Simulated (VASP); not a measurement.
# Co2Si12H (an interface model) in VASP: work function with PBE+D3(BJ)

Aim: the work function of Co2Si12H (an interface model) with PBE+D3(BJ).

Everything below comes from runs of VASP 6.6.1. Logs are shortened: lines on timing, memory, paths and dates and some standing lists are left out, and cuts for length are marked.

### Step 1. The crystal as given

The cell holds a interface, 15 atoms: a = 3.832 Å, b = 3.832 Å, c = 30.340 Å, α = 90.00°, β = 90.00°, γ = 120.00°.

The cell was built by a generator and needn't be a form met in nature.

### Step 2. Work function, PBE+D3(BJ)

INCAR reads:

```
PREC = Accurate
ENCUT = 520
EDIFF = 1E-6
ISMEAR = 1
SIGMA = 0.1
LREAL = False
LASPH = True
NELM = 150
ALGO = Fast
ISIF = 2
LWAVE = False
LCHARG = True
LDIPOL = True
IDIPOL = 3
DIPOL = 0.5 0.5 0.526
GGA = PE
IVDW = 12
LELF = True
LVHAR = True
LVACPOTAV = True
```

KPOINTS reads:

```
Automatic mesh
0
Gamma
  10 10 1
```

POSCAR reads:

```
Co2Si12H                                
1.0
    3.8324339100      0.0000000000      0.0000000000
   -1.9162169100      3.3189851700      0.0000000000
    0.0000000000      0.0000000000     30.3404233700
  Si              Co              H             
    12     2     1
Direct
     0.0000000000000000    0.0000000000000000    0.2484547720888678
     0.6666669999999968    0.3333330000000032    0.2737204318454510
     0.6666669999999968    0.3333330000000032    0.3511123096556300
     0.3333330000000032    0.6666669999999968    0.3770724405241186
     0.3333330000000032    0.6666669999999968    0.4544764771285722
     0.0000000000000000    0.0000000000000000    0.4802661674289226
     1.0000000000000000    0.0000000000000000    0.5575517215125370
     0.6666669999999968    0.3333330000000032    0.5830971411283410
     0.6666669999999968    0.3333330000000032    0.6604712968589872
     0.0000000000000000    0.0000000000000000    0.6998386151649646
     0.3333340000000007    0.6666659999999993    0.7534610132779568
     0.6666669999999968    0.3333330000000032    0.7953366074105362
     0.3333340000000007    0.6666659999999993    0.6787277124856068
     0.0000000000000000    1.0000000000000000    0.7749869711689238
     0.0000000000000000    0.0000000000000000    0.1989135123205931
```

Potentials or basis: VASP PAW PBE potentials, release 64 (Si, Co, H).

On the command line:

```
$ cat potpaw_PBE.64/Si/POTCAR potpaw_PBE.64/Co/POTCAR potpaw_PBE.64/H/POTCAR > POTCAR
$ mpirun -np 1 vasp_std > vasp.out
```

OUTCAR:

```text
PREC = Accurate
   ENCUT = 520
   EDIFF = 1E-6
   ISMEAR = 1
   LREAL = False
   LASPH = True
   NELM = 150
   ISIF = 2
   GGA = PE
   IVDW = 12
 IVDW          = 12

 ion  position               nearest neighbor table
   1  0.000  0.000  0.248-  15 1.50   2 2.34   2 2.34   2 2.34
   2  0.667  0.333  0.274-   1 2.34   1 2.34   1 2.34   3 2.35
   3  0.667  0.333  0.351-   2 2.35   4 2.35   4 2.35   4 2.35
   4  0.333  0.667  0.377-   5 2.35   3 2.35   3 2.35   3 2.35
   5  0.333  0.667  0.454-   6 2.35   6 2.35   6 2.35   4 2.35
   6  0.000  0.000  0.480-   7 2.34   5 2.35   5 2.35   5 2.35
   7  0.000  0.000  0.558-   8 2.34   8 2.34   8 2.34   6 2.34
   8  0.667  0.333  0.583-   7 2.34   7 2.34   7 2.34   9 2.35
   9  0.667  0.333  0.660-  13 2.28  13 2.28  13 2.28   8 2.35  10 2.51  10 2.51  10 2.51
  10  0.000  0.000  0.700-  14 2.28  13 2.30  13 2.30  13 2.30   9 2.51   9 2.51   9 2.51  11 2.75
                            11 2.75  11 2.75
  11  0.333  0.667  0.753-  13 2.27  14 2.31  14 2.31  14 2.31  12 2.55  12 2.55  12 2.55  10 2.75
                            10 2.75  10 2.75
  12  0.667  0.333  0.795-  14 2.30  14 2.30  14 2.30  11 2.55  11 2.55  11 2.55
  13  0.333  0.667  0.679-  11 2.27   9 2.28   9 2.28   9 2.28  10 2.30  10 2.30  10 2.30
  14  0.000  0.000  0.775-  10 2.28  12 2.30  12 2.30  12 2.30  11 2.31  11 2.31  11 2.31
  15  0.000  0.000  0.199-   1 1.50

  LATTYP: Found a hexagonal cell.
 ALAT       =     3.8324339100
 C/A-ratio  =     7.9167505774

  Lattice vectors:

 A1 = (   3.8324339100,   0.0000000000,   0.0000000000)
 A2 = (  -1.9162169100,   3.3189851700,   0.0000000000)
 A3 = (   0.0000000000,   0.0000000000,  30.3404233700)

Analysis of symmetry for initial positions (statically):
=====================================================================
 Subroutine PRICEL returns:
 Original cell was already a primitive cell.

 Routine SETGRP: Setting up the symmetry group for a
 hexagonal supercell.

 Subroutine GETGRP returns: Found  6 space group operations
 (whereof  6 operations were pure point group operations)
 out of a pool of 24 trial point group operations.

The static configuration has the point symmetry C_3v.

Analysis of symmetry for dynamics (positions and initial velocities):
=====================================================================
 Subroutine PRICEL returns:
 Original cell was already a primitive cell.

 Routine SETGRP: Setting up the symmetry group for a
 hexagonal supercell.

 Subroutine GETGRP returns: Found  6 space group operations
 (whereof  6 operations were pure point group operations)
 out of a pool of 24 trial point group operations.

The dynamic configuration has the point symmetry C_3v.

 Subroutine INISYM returns: Found  6 space group operations
 (whereof  6 operations are pure point group operations),
 and found     1 'primitive' translations

----------------------------------------------------------------------------------------

                                     Primitive cell

  volume of cell :     385.9239

  direct lattice vectors                    reciprocal lattice vectors
     3.832433910  0.000000000  0.000000000     0.260930788  0.150648455  0.000000000
    -1.916216910  3.318985170  0.000000000     0.000000000  0.301296917  0.000000000
     0.000000000  0.000000000 30.340423370     0.000000000  0.000000000  0.032959329

  length of vectors
     3.832433910  3.832433927 30.340423370     0.301296919  0.301296917  0.032959329

  position of ions in fractional coordinates (direct lattice)
     0.000000000  0.000000000  0.248454772
     0.666667000  0.333333000  0.273720432
     0.666667000  0.333333000  0.351112310
     0.333333000  0.666667000  0.377072441
     0.333333000  0.666667000  0.454476477
     0.000000000  0.000000000  0.480266167
     0.000000000  0.000000000  0.557551722
     0.666667000  0.333333000  0.583097141
     0.666667000  0.333333000  0.660471297
     0.000000000  0.000000000  0.699838615
     0.333334000  0.666666000  0.753461013
     0.666667000  0.333333000  0.795336607
     0.333334000  0.666666000  0.678727712
     0.000000000  0.000000000  0.774986971
     0.000000000  0.000000000  0.198913512

  ion indices of the primitive-cell ions
   primitive index   ion index
                 1           1
                 2           2
                 3           3
                 4           4
                 5           5
                 6           6
                 7           7
                 8           8
                 9           9
                10          10
                11          11
                12          12
                13          13
                14          14
                15          15

----------------------------------------------------------------------------------------

 KPOINTS: Automatic mesh

Automatic generation of k-mesh.
 Grid dimensions read from file:
 generate k-points for:   10   10    1

 Generating k-lattice:

  Cartesian coordinates                     Fractional coordinates (reciprocal lattice)
     0.026093079  0.015064846  0.000000000     0.100000000  0.000000000  0.000000000
     0.000000000  0.030129692  0.000000000     0.000000000  0.100000000  0.000000000
     0.000000000  0.000000000  0.032959329     0.000000000  0.000000000  1.000000000

  Length of vectors
     0.030129692  0.030129692  0.032959329

  Shift w.r.t. Gamma in fractional coordinates (k-lattice)
     0.000000000  0.000000000  0.000000000

 Subroutine IBZKPT returns following result:
 ===========================================

 Found     14 irreducible k-points:

 Following reciprocal coordinates:
            Coordinates               Weight
  0.000000  0.000000  0.000000      1.000000
  0.100000  0.000000  0.000000      6.000000
  0.200000  0.000000  0.000000      6.000000
  0.300000  0.000000  0.000000      6.000000
  0.400000  0.000000  0.000000      6.000000
  0.500000 -0.000000  0.000000      3.000000
  0.100000  0.100000  0.000000      6.000000
  0.200000  0.100000  0.000000     12.000000
  0.300000  0.100000  0.000000     12.000000
  0.400000  0.100000  0.000000     12.000000
  0.200000  0.200000  0.000000      6.000000
  0.300000  0.200000  0.000000     12.000000
  0.400000  0.200000  0.000000      6.000000
  0.300000  0.300000  0.000000      6.000000
   k-points           NKPTS =     14   k-points in BZ     NKDIM =     14   number of bands    NBANDS=     41
   number of dos      NEDOS =    301   number of ions     NIONS =     15
   total plane-waves  NPLWV = 216000
   dimension x,y,z NGX =    30 NGY =   30 NGZ =  240
   dimension x,y,z NGXF=    60 NGYF=   60 NGZF=  480
   ions per type =              12   2   1
   NGX,Y,Z   is equivalent  to a cutoff of  13.01, 13.01, 13.15 a.u.
   NGXF,Y,Z  is equivalent  to a cutoff of  26.03, 26.03, 26.30 a.u.
 SYSTEM =  unknown system
   PREC   = accura    normal or accurate (medium, high low for compatibility)
   ISTART =      0    job   : 0-new  1-cont  2-samecut
   ICHARG =      2    charge: 1-file 2-atom 10-const
   ISPIN  =      1    spin polarized calculation?
   LNONCOLLINEAR =      F non collinear calculations
   LSORBIT =      F    spin-orbit coupling
   LASPH  =      T    aspherical Exc in radial PAW
   ENCUT  =  520.0 eV  38.22 Ry    6.18 a.u.   7.13  7.13 56.41*2*pi/ulx,y,z
   NELM   =    150;   NELMIN=  2; NELMDL= -5     # of ELM steps
   EDIFF  = 0.1E-05   stopping-criterion for ELM
   LREAL  =      F    real-space projection
   EDIFFG = 0.1E-04   stopping-criterion for IOM
   NSW    =      0    number of steps for IOM
   IBRION =     -1    ionic relax: 0-MD 1-quasi-New 2-CG
   NFREE  =      0    steps in history (QN), initial steepest desc. (CG)
   ISIF   =      2    stress and relaxation
   ISYM   =      2    0-nonsym 1-usesym 2-fastsym
   POTIM  = 0.5000    time-step for ionic-motion
   TEBEG  =    0.0;   TEEND  =   0.0 temperature during run
   PSTRESS=    0.0 pullay stress
   NELECT =      67.0000    total number of electrons
   NUPDOWN=      -1.0000    fix difference up-down
   EMIN   =  10.00;   EMAX   =-10.00  energy-range for DOS
   EFERMI =   0.00;   METHOD = LEGACY
   ISMEAR =     1;   SIGMA  =   0.10  broadening in eV -4-tet -1-fermi 0-gaus
   EFERMI_NEDOS =   21; number of points for ismear=-14 and -15
   IALGO  =     68    algorithm
   IMIX   =      4    mixing-type and parameters
     AMIX     =   0.40;   BMIX     =  1.00
     AMIX_MAG =   1.60;   BMIX_MAG =  1.00
  volume/ion in A,a.u.               =      25.73       173.62
  Fermi-wavevector in a.u.,A,eV,Ry     =   0.913270  1.725830 11.348105  0.834062
  Thomas-Fermi vector in A             =   2.037762
   LORBIT       =      0    0 simple, 1 ext, 2 COOP (PROOUT), +10 PAW based schemes
   GGA     = PE    functional components
   LHFCALC =     F    Hartree Fock is set to
   AEXX    =    0.0000 exact exchange contribution
   IVDW    =    12    specifies the selected vdW correction
   LEPSILON=     F    determine dielectric tensor
   LRPA    =     F    only Hartree local field effects (RPA)
 non-spin polarized calculation
 RMM-DIIS sequential band-by-band and
 Methfessel and Paxton  Order N= 1 SIGMA  =   0.10
  energy-cutoff  :      520.00
  volume of cell :      385.92
 maximum number of plane-waves:     10461
 NGX is ok and might be reduce to    30
   NGX = 15   NGY = 15   NGZ =113

 dipolmoment           0.000000      0.000000     -0.014472 electrons x Angstroem

 number of electron      66.9999997 magnetization

 dipolmoment           0.000000      0.000000      0.037225 electrons x Angstroem

 Free energy of the ion-electron system (eV)
  ---------------------------------------------------
  ext. energy  EPLUGINS =         0.00000000
  ---------------------------------------------------
  free energy    TOTEN  =       -83.46147272 eV

  energy without entropy =      -83.45718548  energy(sigma->0) =      -83.46004364

 E-fermi :   2.7703     XC(G=0):  -6.8697

 val. band max:        2.7609364424   @ k =   0.2000   0.1000   0.0000
 cond. band min:       2.7886779859   @ k =   0.1000   0.0000   0.0000
 fundamental gap:      0.0277415435
 Fermi energy:         2.7703326547

 k-point     1 :       0.0000    0.0000    0.0000
  band No.  band energies     occupation
      1     -10.0609      2.00000
      2      -9.3289      2.00000
      3      -8.9479      2.00000
      4      -8.4327      2.00000
      5      -7.9584      2.00000
      6      -7.4449      2.00000
[... 33 lines left out ...]
     40       4.9480      0.00000
     41       5.3243      0.00000

 k-point     2 :       0.1000    0.0000    0.0000
  band No.  band energies     occupation
      1      -9.9301      2.00000
      2      -9.2119      2.00000
      3      -8.8314      2.00000
      4      -8.3147      2.00000
      5      -7.8372      2.00000
      6      -7.3277      2.00000
[... 522 lines left out ...]
      1      -6.8377      2.00000
      2      -6.5570      2.00000
      3      -6.3356      2.00000
      4      -6.1346      2.00000
      5      -5.9361      2.00000
      6      -5.7937      2.00000
[... 33 lines left out ...]
     40       5.8869      0.00000
     41       5.9148      0.00000

------------------------ aborting loop because EDIFF is reached ----------------------------------------

 Edisp (eV)   -4.48272

 E8    (eV) :    -1.8999

  FORCE on cell =-STRESS in cart. coord.  units (eV):
  Direction    XX          YY          ZZ          XY          YZ          ZX
  --------------------------------------------------------------------------------------
  -------------------------------------------------------------------------------------
  Total      -0.34687    -0.34687    -0.24352    -0.00000     0.00000    -0.00000
  in kB      -1.44005    -1.44005    -1.01099    -0.00000     0.00000    -0.00000
  external pressure =       -1.30 kB  Pullay stress =        0.00 kB

 VOLUME and BASIS-vectors are now :
 -----------------------------------------------------------------------------
  energy-cutoff  :      520.00
  volume of cell :      385.92
      direct lattice vectors                 reciprocal lattice vectors
     3.832433910  0.000000000  0.000000000     0.260930788  0.150648455  0.000000000
    -1.916216910  3.318985170  0.000000000     0.000000000  0.301296917  0.000000000
     0.000000000  0.000000000 30.340423370     0.000000000  0.000000000  0.032959329

 POSITION                                       TOTAL-FORCE (eV/Angst)
 -----------------------------------------------------------------------------------
      0.00000      0.00000      7.53822        -0.000000     -0.000000      0.009632
      1.91622      1.10633      8.30479        -0.000000      0.000000      0.013112
      1.91622      1.10633     10.65290         0.000000      0.000000      0.015029
     -0.00000      2.21266     11.44054         0.000000      0.000000     -0.011811
     -0.00000      2.21266     13.78901        -0.000000     -0.000000     -0.011614
      0.00000      0.00000     14.57148        -0.000000      0.000000     -0.017767
      0.00000      0.00000     16.91636        -0.000000     -0.000000      0.011095
      1.91622      1.10633     17.69141         0.000000     -0.000000      0.015946
      1.91622      1.10633     20.03898        -0.000000      0.000000     -0.002046
      0.00000      0.00000     21.23340        -0.000000      0.000000     -0.007300
      0.00000      2.21265     22.86033         0.000000      0.000000     -0.008115
      1.91622      1.10633     24.13085        -0.000000     -0.000000      0.011513
      0.00000      2.21265     20.59289         0.000000      0.000000     -0.016232
      0.00000      0.00000     23.51343         0.000000     -0.000000      0.001745
      0.00000      0.00000      6.03512        -0.000000      0.000000     -0.003187
 -----------------------------------------------------------------------------------
    total drift:                               -0.000065      0.000038     -0.000073

  FREE ENERGIE OF THE ION-ELECTRON SYSTEM (eV)
  ---------------------------------------------------
  free  energy   TOTEN  =       -87.9441938618 eV

  energy  without entropy=      -87.9399066198  energy(sigma->0) =      -87.94276478

 vacuum level on the upper side and lower side of the slab         7.689         7.159
```

Run time: 15 min. Hardware: 1 thread of Intel Xeon Platinum 8488C (Sapphire Rapids), shared host; peak memory 0.57 GiB.

What came out:

```
Free energy                     : -87.9442 eV
Largest force                   : 0.018 eV/Å
Band gap on the k mesh          : none (metal or under the smearing width)
Dispersion energy per atom      : -0.299 eV
Work function of the upper face : 4.92 eV
Work function of the lower face : 4.39 eV
```

Forces on the atoms (eV/Å):
```
Si   0.000  0.000  0.010
Si   0.000  0.000  0.013
Si   0.000  0.000  0.015
Si   0.000  0.000 -0.012
Si   0.000  0.000 -0.012
Si   0.000  0.000 -0.018
Si   0.000  0.000  0.011
Si   0.000  0.000  0.016
Si   0.000  0.000 -0.002
Si   0.000  0.000 -0.007
Si   0.000  0.000 -0.008
Si   0.000  0.000  0.012
Co   0.000  0.000 -0.016
Co   0.000  0.000  0.002
H    0.000  0.000 -0.003
```

Spin polarisation is off, so any magnetic state and its effect on volume and gap are missing.
